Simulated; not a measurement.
The elements of this relaxed trial crystal are hidden behind letters.

```
lattice vectors (Å)
   3.0905    0.0000    0.0000
   0.0000    4.4206    0.0000
   0.0000    0.0000    6.2211
fractional positions
X 0.0000 0.5000 0.5000
Z 0.0000 0.5000 0.0000
Z 0.5000 0.0000 0.2399
Z 0.5000 0.0000 0.7601
Q 0.0000 0.0000 0.0000
Q 0.5000 0.5000 0.2289
Q 0.0000 0.0000 0.5000
Q 0.5000 0.5000 0.7711
```

Computed with DFT PBE, scalar-relativistic, plane waves, PAW. The final run on the 8-atom cell used 420 eV, a Γ-centred 12×8×6 mesh, 0.10 eV smearing and no spin polarisation.

* Space group: Pmmm (No. 47)
* Conventional cell: a = 3.090 Å, b = 4.421 Å, c = 6.221 Å
* Volume per atom: 10.62 Å³
* Density: 7.42 g/cm³
* Energy over the elements: +0.17 eV/atom
* Gap on the 12×8×6 mesh of the 8-atom cell: 0 eV (the bands overlap slightly)

Energies are uncorrected and count from the elements' standard states at the same level.

Problem. X is a p-block element of period 5, Z is a p-block element of period 4 and Q is a p-block element of period 2. Which elements are they?

Solution. X = In, Z = Ga, Q = N, so the formula is InGa3N4. Density times volume gives a mean mass of 7.42 × 10.62/1.6605 = 47.5 u per atom, and this set has 47.5 u. Around In lie 6 N at 2.21–2.29 Å; Ga on a site of symmetry mmm is surrounded by 6 N at 2.10–2.21 Å; N on a site of symmetry mmm is surrounded by 6 Ga at 2.15–2.21 Å; 3 more sites not described. Other sets within the hints have nearly the same mass, so mass alone doesn't settle it; this one was computed.

The zero gap may come from the functional, which often closes small gaps. A structure relaxed within its symmetry needn't be a true minimum. Another cell of InGa3N4 relaxed alike, in P-43m, lies 0.42 eV/atom lower, so this cell isn't the stable form at this level.

Wall time of the runs with 8 atoms in the input, where recorded: PBE single point (3 runs), 9.4 to 46 s each; PBE cell relaxation (3 runs), 17 s to 2.6 min each. They ran on one thread of Intel Xeon Platinum 8259CL (Skylake/Cascade Lake). Launch command: `dft run input.yaml --threads 1 --pin off --max-ram 2560MiB --backend cpu --events-out ev --progress --plain --runs-dir out`. This isn't a like-for-like benchmark. The hosts were shared, so the times are rough. The program was a development build.
